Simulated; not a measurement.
# HfO2 (Fm-3m): the equilibrium volume, part 2 of 2

Aim: the volume at which the pressure of HfO2 (Fm-3m) vanishes. This structure was made by substitution into a known type, so it needn't be the compound's stable form.

DFT PBE, scalar-relativistic, plane waves, PAW. Earlier steps stand in the parts before.

## Step 4: Relaxing cell and atoms

Input file input.yaml:

```yaml
crystal:
  lattice:
    - [0.0, 2.5501280444, 2.5501280444]
    - [2.5501280444, 0.0, 2.5501280444]
    - [2.5501280444, 2.5501280444, 0.0]
  atoms:
    - { symbol: Hf, position: [0.0, 0.0, 0.0] }
    - { symbol: O, position: [0.25, 0.25, 0.25] }
    - { symbol: O, position: [0.75, 0.75, 0.75] }
basis:
  ecutwfc: 420
kpoints:
  mp_grid: { grid: [8, 8, 8] }
hamiltonian:
  xc: pbe
scf:
  occupations: { method: gaussian, width: 0.02 }
output:
  forces: true
  stress: true
  eigenvalues: true
relax:
  adjacent_minimum: "off"
  f_tol: 0.01
  max_steps: 50
  cell: { stress_tol: 0.1 }
```

Run with:

```console
dft run input.yaml --threads 8 --pin off --max-ram 14336MiB --backend cpu --events-out ev --progress --plain --runs-dir out
```

The log of the run:

```text
Warning: RAYON_NUM_THREADS=8 ignored (pool sized by the plan → 8); use --threads N
Engine: dft, aarch64-unknown-linux-gnu
Pseudopotentials: kind: paw
Pseudopotential: Hf, paw, valence charge 26, recommended cutoff 420 eV (normal), Hf.paw
Pseudopotential: O, paw, valence charge 6, recommended cutoff 420 eV (normal), O.paw
Functional definition: PBE
  parameter kappa = 0.804
  parameter beta = 0.06672455060314922
  exchange = pbe_x(kappa = kappa, mu = beta*pi^2/3)
  correlation = pbe_c(beta = beta)
Crystal: 3 atoms, lattice volume = 33.168 Å³
Basis set: ecut = 420 eV, 645 PW (Γ), exchange–correlation on 50×50×50 points (8 copies of the dense FFT grid, shifted against one another)
Bands: 23, of which v1, the nominal top of the filled ones, is band 19 counted from 1 (18 counted from 0)
Symmetry: 48 space group operations
Space group: Fm-3m (ITA 225), of the structure as read, at distance tolerance 3.2e-5 Å
k-points: 29 of 512
Non-local potential: Hf, projectors of the file, l = 0: 3, l = 1: 2, l = 2: 2, l = 3: 3
Non-local potential: O, projectors of the file, l = 0: 2, l = 1: 2, l = 2: 1
PAW form: soft (Blöchl's): semilocal exchange-correlation on the pseudo side does not see the compensation charge
PAW one-centre angular grid: Hf, 590 points (default); XC on 64 Gauss nodes
PAW one-centre angular grid: O, 110 points (default); XC on 64 Gauss nodes
Initial density: superposition of atomic densities (neutral atoms: chi_scale 0, normalization atom), corrected by the library's trained network
Initial wavefunctions: pseudopotential atomic-orbital guess
Functional: x = pbe(κ = 0.804, μ = 0.2195149727645171), c = pbe(β = 0.06672455060314922)
SCF iter   1: F=—  HF=-16861.409062 eV  |F-HF|=—  |Δ(HF+E_count)|=         —  Δρ=2.42e-3  dr2=1.39e-3  ethr=1.77e-3  ⟨swp⟩=5.0  Hψ=2489  notcnv=0
preconditioner: auto → none  [insulator: Δε(μ)=3.760 eV  Ē_g=18.190 eV  σ=0.020 eV  W_gap=1.00  n_scr=14 (ndim 8)  ℏωp=38.7 eV  f_vac=0.064  D(μ)=0.00/eV (n_scr^D=0)  ε∞_Penn≈5.5]
SCF iter   2: F=—  HF=-16861.409997 eV  |F-HF|=—  |Δ(HF+E_count)|=   9.35e-4  Δρ=1.82e-3  dr2=7.82e-4  ethr=3.65e-6  ⟨swp⟩=2.0  Hψ=1491  notcnv=0
SCF iter   3: F=—  HF=-16861.409903 eV  |F-HF|=—  |Δ(HF+E_count)|=   9.43e-5  Δρ=6.85e-4  dr2=5.93e-5  ethr=2.06e-6  ⟨swp⟩=2.0  Hψ=1012  notcnv=0
SCF iter   4: F=—  HF=-16861.410187 eV  |F-HF|=—  |Δ(HF+E_count)|=   2.84e-4  Δρ=1.12e-4  dr2=3.45e-6  ethr=1.56e-7  ⟨swp⟩=2.0  Hψ=1221  notcnv=0
SCF iter   5: F=—  HF=-16861.410186 eV  |F-HF|=—  |Δ(HF+E_count)|=   6.74e-7  Δρ=5.49e-5  dr2=6.67e-7  ethr=9.07e-9  ⟨swp⟩=2.0  Hψ=1028  notcnv=0
SCF iter   6: F=-16861.410186 eV  HF=-16861.410186 eV  |F-HF|=3.49e-8  |Δ(HF+E_count)|=   1.04e-7  Δρ=2.26e-5  dr2=8.89e-8  ethr=2.63e-10  ⟨swp⟩=3.2  Hψ=2881  notcnv=0
SCF 1 converged in 6 iterations: F = -16861.410186 eV  dr2 = 8.89e-8
relax step   1: F+E_penalty+E_count = -16861.41018598 eV  Δ(F+E_penalty+E_count) = +0.000e0 eV  max|allowed force component| = 2.891e-18 eV/Å  Δτ_max = 0.0000 Å  P = -0.386 GPa  Ω = 33.168 Å³  (6 SCF iters, dr2 threshold 1.00e-7 eV, accepted)
Crystal: 3 atoms, lattice volume = 33.106 Å³
Initial density: handed on by an earlier stage of this run
Initial wavefunctions: those handed on with the density
iter 1 solved again at ethr=5.80e-8 eV; its pass at ethr=3.10e-3 eV (dr2=2.20e-5 eV) is discarded
SCF iter   1: F=—  HF=-16861.410479 eV  |F-HF|=—  |Δ(HF+E_count)|=         —  Δρ=2.56e-4  dr2=1.79e-5  ethr=5.80e-8  ⟨swp⟩=2.0  Hψ=3429  notcnv=0
preconditioner: auto → none  [insulator: Δε(μ)=3.748 eV  Ē_g=18.205 eV  σ=0.020 eV  W_gap=1.00  n_scr=14 (ndim 8)  ℏωp=38.7 eV  f_vac=0.071  D(μ)=0.00/eV (n_scr^D=0)  ε∞_Penn≈5.5]
SCF iter   2: F=—  HF=-16861.410577 eV  |F-HF|=—  |Δ(HF+E_count)|=   9.79e-5  Δρ=9.83e-5  dr2=2.99e-6  ethr=4.70e-8  ⟨swp⟩=2.0  Hψ=1102  notcnv=0
SCF iter   3: F=—  HF=-16861.410577 eV  |F-HF|=—  |Δ(HF+E_count)|=   4.05e-7  Δρ=5.64e-5  dr2=8.79e-7  ethr=7.87e-9  ⟨swp⟩=2.0  Hψ=1037  notcnv=0
SCF iter   4: F=-16861.410577 eV  HF=-16861.410577 eV  |F-HF|=1.30e-8  |Δ(HF+E_count)|=   7.64e-8  Δρ=1.42e-5  dr2=3.47e-8  ethr=7.89e-10  ⟨swp⟩=5.3  Hψ=2911  notcnv=0
SCF 2 converged in 4 iterations: F = -16861.410577 eV  dr2 = 3.47e-8
relax step   2: F+E_penalty+E_count = -16861.41057667 eV  Δ(F+E_penalty+E_count) = -3.907e-4 eV  max|allowed force component| = 1.966e-17 eV/Å  Δτ_max = 0.0000 Å  P = +0.089 GPa  Ω = 33.106 Å³  energy of the carried Pulay correction = +3.335e-4 eV  (4 SCF iters, dr2 threshold 3.00e-7 eV, accepted)
Initial wavefunctions: pseudopotential atomic-orbital guess (no wavefunctions were taken with the density)
iter 1 solved again at ethr=2.84e-8 eV; its pass at ethr=3.10e-3 eV (dr2=1.08e-5 eV) is discarded
SCF iter   1: F=—  HF=-16861.409915 eV  |F-HF|=—  |Δ(HF+E_count)|=         —  Δρ=4.03e-5  dr2=1.42e-7  ethr=2.84e-8  ⟨swp⟩=3.2  Hψ=4566  notcnv=0
preconditioner: auto → none  [insulator: Δε(μ)=3.747 eV  Ē_g=18.205 eV  σ=0.020 eV  W_gap=1.00  n_scr=14 (ndim 8)  ℏωp=38.7 eV  f_vac=0.071  D(μ)=0.00/eV (n_scr^D=0)  ε∞_Penn≈5.5]
SCF iter   2: F=—  HF=-16861.410012 eV  |F-HF|=—  |Δ(HF+E_count)|=   9.63e-5  Δρ=2.32e-5  dr2=1.40e-7  ethr=3.73e-10  ⟨swp⟩=2.2  Hψ=1240  notcnv=0
SCF iter   3: F=—  HF=-16861.410012 eV  |F-HF|=—  |Δ(HF+E_count)|=   2.37e-8  Δρ=1.25e-5  dr2=9.35e-9  ethr=3.68e-10  ⟨swp⟩=2.7  Hψ=1155  notcnv=0
SCF iter   4: F=—  HF=-16861.410012 eV  |F-HF|=—  |Δ(HF+E_count)|=   1.03e-8  Δρ=2.35e-6  dr2=5.72e-10  ethr=2.46e-11  ⟨swp⟩=2.2  Hψ=1022  notcnv=0
SCF iter   5: F=-16861.410012 eV  HF=-16861.410012 eV  |F-HF|=2.91e-11  |Δ(HF+E_count)|=  5.57e-10  Δρ=5.13e-7  dr2=4.78e-11  ethr=1.00e-12  ⟨swp⟩=4.8  Hψ=2636  notcnv=0
SCF 3 converged in 5 iterations: F = -16861.410012 eV  dr2 = 4.78e-11
relax step   3: F+E_penalty+E_count = -16861.41001166 eV  Δ(F+E_penalty+E_count) = +5.650e-4 eV  max|allowed force component| = 2.024e-17 eV/Å  Δτ_max = 0.0000 Å  P = +0.070 GPa  Ω = 33.106 Å³  stress off target by 7.02e-2 GPa  SCF on the basis re-selected at this cell (its energy is not comparable with the rows above)  (5 SCF iters)
basis re-selected at this cell: Δ(F+E_penalty+E_count) = +5.650e-4 eV, ΔP = -0.019 GPa vs the last step (what re-selecting the basis moved, of the pressure what is left beyond the Pulay correction that the steps carried, after the strain that the cell walked since its last selection, with what the two solves' SCF thresholds leave and, on support functions, any second-order correction that the steps lacked; it is no measure of the basis error at this ecutwfc). This SCF's stress stands 7.02e-2 GPa from its target on what of the cell is left free (relax.cell.stress_tol is 1.00e-1 GPa) and its largest allowed force component is 2.02e-17 eV/Å (relax.f_tol is 1.00e-2 eV/Å): within both
SCF converged after 5 iterations
Free energy (F): -16861.410012 eV
Harris-Foulkes:  -16861.410012 eV  (|F-HF|=2.91e-11)
Internal energy: -16861.410012 eV  (E = F + TS)
E sigma→0 (E₀):  -16861.410012 eV
Fermi energy:    17.608546 eV
--- Per-component energies (eV) ---
  E_band       = 40.462329
  E_kinetic    = 770.797556
  E_local      = -5781.616506  (includes V_loc(G=0)·N_el)
  E_nonlocal   = -1147.452661
  E_hartree    = 2648.779527
  E_xc         = -447.589414
  E_vxc        = -454.607201  (∫ρ·V_xc dr)
  E_paw        = -7242.409332  (= ΣΔE_a)
  E_vpaw       = 1355.777451  (= ΣTr[D̂ρ^β])
  E_aug_tail   = 0.005008  (compensation charges beyond the density's cutoff)
  E_ewald      = -5661.924189
  E_smearing   = -0.000000  (= −TS)
  E_closure    = -0.000000  (closes the sum)
  Σ components = -16861.410012   (vs F -16861.410012, Δ=0.00e0)
--- Forces (eV/Å), atoms counted from 1 ---
  atom   1  Hf    -0.00000000     0.00000000     0.00000000
  atom   2  O      0.00000000     0.00000000     0.00000000
  atom   3  O     -0.00000000    -0.00000000    -0.00000000
  max |Σ_I F_I| component: 1.73e-18 eV/Å
--- Stress (GPa, compression-positive) ---
        0.070241      -0.000000      -0.000000
        0.000000       0.070241      -0.000000
       -0.000000       0.000000       0.070241
  P = ⅓ Tr σ = 0.0702 GPa (0.702 kbar)
--- Band table (eV; the first three rows and the last of 29) ---
  k-point 0: bands = ["-45.3729", "-13.9028", "-13.9028", "-13.9028", "-2.9396", "-0.1568", "4.7305", "4.7305", "4.7305", "4.7940", "4.7940", "4.7940", "4.9938", "10.4412", "10.4412", "10.4412", "15.1242", "15.1242", "15.1242", "19.5821", "19.5821", "21.3943", "25.9719"]
  k-point 1: bands = ["-45.3710", "-13.9669", "-13.9098", "-13.9098", "-2.7412", "-0.2941", "4.7336", "4.7336", "4.7344", "4.7886", "4.7886", "4.7941", "4.9503", "10.5919", "10.5919", "10.8586", "14.6654", "14.8452", "14.8452", "19.8601", "19.8601", "22.0056", "25.2968"]
  k-point 2: bands = ["-45.3664", "-14.1158", "-13.9267", "-13.9267", "-2.2697", "-0.5785", "4.7397", "4.7397", "4.7462", "4.7782", "4.7782", "4.7945", "4.8726", "10.9619", "10.9619", "11.8227", "13.7546", "14.3313", "14.3313", "20.2772", "20.2772", "22.6609", "24.7873"]
  k-point 28: bands = ["-45.3557", "-14.1823", "-14.1823", "-14.0220", "-1.0641", "-1.0641", "4.7566", "4.7586", "4.7592", "4.7639", "4.7639", "4.7846", "4.7846", "10.4998", "10.7107", "13.1792", "13.1792", "14.3197", "15.5308", "20.4904", "20.8228", "22.6825", "22.6825"]
--- Relaxed structure (2 steps of the walk, 2 accepted, 1 SCFs on fresh bases) ---
  F+E_penalty+E_count = -16861.41001166 eV   max|allowed force component| = 2.024e-17 eV/Å   (the final SCF, on the basis selected at the relaxed cell)
  cell:  # Å, volume = 33.1062 Å³
    - [7.563442861329393e-36, 2.5485486165606477, 2.5485486165606477]
    - [2.5485486165606477, 3.304030302580735e-35, 2.5485486165606477]
    - [2.5485486165606477, 2.5485486165606477, 1.9107645123358467e-35]
  atoms:
    - { symbol: Hf, position: [-4.3661660501476525e-35, 3.631915903576275e-35, 1.7700673176274264e-35] }
    - { symbol: O, position: [0.25, 0.25, 0.25] }
    - { symbol: O, position: [0.75, 0.75, 0.75] }
```

Wall time 1.1 s (8 threads of Arm Neoverse V1, shared host); peak memory 0.36 GiB.

The steps of the relaxation:

```
step  energy from step 1 (meV/atom)  largest force component (eV/Å)  pressure (GPa)  volume (Å³/atom)
   1                            0.0                           0.000           -0.39            11.056
   2                           -0.1                           0.000            0.09            11.035
   3                            0.1                           0.000            0.07            11.035
```

Step 1 is the start. Step 3 repeats the geometry before it on a plane-wave basis chosen anew for the final cell, which shifts the energy by +0.2 meV/atom. The run keeps the 48 symmetry operations that it found, so it can't reach a distortion that breaks them.

In short: volume 11.035 Å³/atom, pressure 0.07 GPa, mesh gap 3.75 eV.

## Step 5: Pressure against volume so far

```
step  level   mesh  relaxed  volume (Å³/atom)  pressure (GPa)
   2    PBE  6×6×6  nothing            11.442           -8.18
   3    PBE  6×6×6      all            11.056           -0.39
   4    PBE  8×8×8      all            11.035            0.07
```

How the cell compares, before and after:

| cell as typed | before | after | change |
| --- | --- | --- | --- |
| a (Å) | 3.648 | 3.604 | -1.2 % |
| b (Å) | 3.648 | 3.604 | -1.2 % |
| c (Å) | 3.648 | 3.604 | -1.2 % |
| volume (Å³/atom) | 11.442 | 11.035 | -3.6 % |
| shortest distance (Å) | 2.234 | 2.207 | -1.2 % |
| space group | Fm-3m | Fm-3m | same |

## Step 6: What came out

The summary covers parts 1 to 2. Changes of volume or cell count from the first structure of part 1.

```
         quantity                                                                      value
           volume                                                             11.035 Å³/atom
         pressure                                                                   0.07 GPa
conventional cell  a = 5.097 Å, b = 5.097 Å, c = 5.097 Å, α = 90.00°, β = 90.00°, γ = 90.00°
  gap on the mesh                                                                    3.75 eV
```

In words: From the first run shown, the volume went from 11.44 to 11.04 Å³/atom (-3.6 %) in 3 runs, where the pressure is zero within 0.07 GPa. Spin–orbit coupling is left out, though the cell holds Hf; in elements this heavy it can shift levels and gaps by tenths of an eV.

These are semilocal Kohn-Sham gaps, which aren't the measured quantity. Such gaps usually fall short of the measured ones.
